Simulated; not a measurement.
Computed with an electronic-structure code, DFT PBE, scalar-relativistic, plane waves, PAW. Cutoff 420 eV, Γ-centred 6×6×4 mesh (12-atom cell), Gaussian smearing of 0.02 eV, no spin polarisation.

Formation energies are uncorrected and refer to the elements' standard structures at the same level (O₂ as a molecule). The references include grey tin.

Task: Propose a candidate for a triclinic semiconductor made of Ge, O and Sn, with a gap near 0.7 eV, a formation energy near −1.23 eV/atom and about 19 Å³ per atom, in a cell of 12 atoms.

Result: Sn₅GeO₆, space group P1 (No. 1). Sn on its first site has 4 O at 2.20–2.38 Å; Sn on its second site is surrounded by 3 O at 2.11–2.27 Å and 1 O at 2.49 Å; around Ge lie 3 O at 1.95–2.01 Å; O on its first site has 4 Sn at 2.21–2.31 Å and 4 O at 2.73–2.83 Å; 8 more sites not described.

Space group P1 (No. 1). a = 5.095 Å, b = 5.454 Å, c = 8.438 Å, α = 73.76°, β = 89.79°, γ = 89.98°
```csv
atom,site,symmetry,x,y,z
Sn,1a,1,0.2422,0.6953,0.6689
Sn,1a,1,0.2330,0.3136,0.3325
Sn,1a,1,0.7751,0.8044,0.3325
Sn,1a,1,0.7774,0.1933,0.6634
Sn,1a,1,0.7651,0.4940,0.0021
Ge,1a,1,0.1965,0.0356,0.9818
O,1a,1,0.9871,0.0092,0.4980
O,1a,1,0.0401,0.3622,0.8394
O,1a,1,0.9925,0.6000,0.1807
O,1a,1,0.0364,0.5062,0.5072
O,1a,1,0.9784,0.8730,0.8431
O,1a,1,0.9763,0.1132,0.1504
```

| Property | Result |
| --- | --- |
| Volume per atom | 18.8 Å³ |
| Density | 5.6 g/cm³ |
| Energy over the elements | −1.227 eV/atom |
| Gap on the 6×6×4 mesh of the 12-atom cell | 0.74 eV |

It was reached by relaxing an invented guess, and it needn't be the stable form of this composition. The answer needn't be unique; the calculation gave this one.

No dispersion correction is applied, so the spacing and binding between layers, chains or molecules are poorly described. Kohn–Sham gaps at this level usually fall short of measured ones. This cell was reached by moving the atoms of another relaxed cell at random and relaxing again, last within the group found; it had no such test of its own.

Wall-clock times with 12 atoms in the input, where recorded: PBE single point, 8.4 s; PBE cell relaxation, 2 min. They ran on 4 threads of Arm Neoverse V1. Launch command: `dft run input.yaml --threads 4 --pin off --max-ram 8192MiB --backend cpu --events-out ev --progress --plain --runs-dir out`. This isn't a like-for-like benchmark. The hosts were shared with other jobs. The program was a development build.
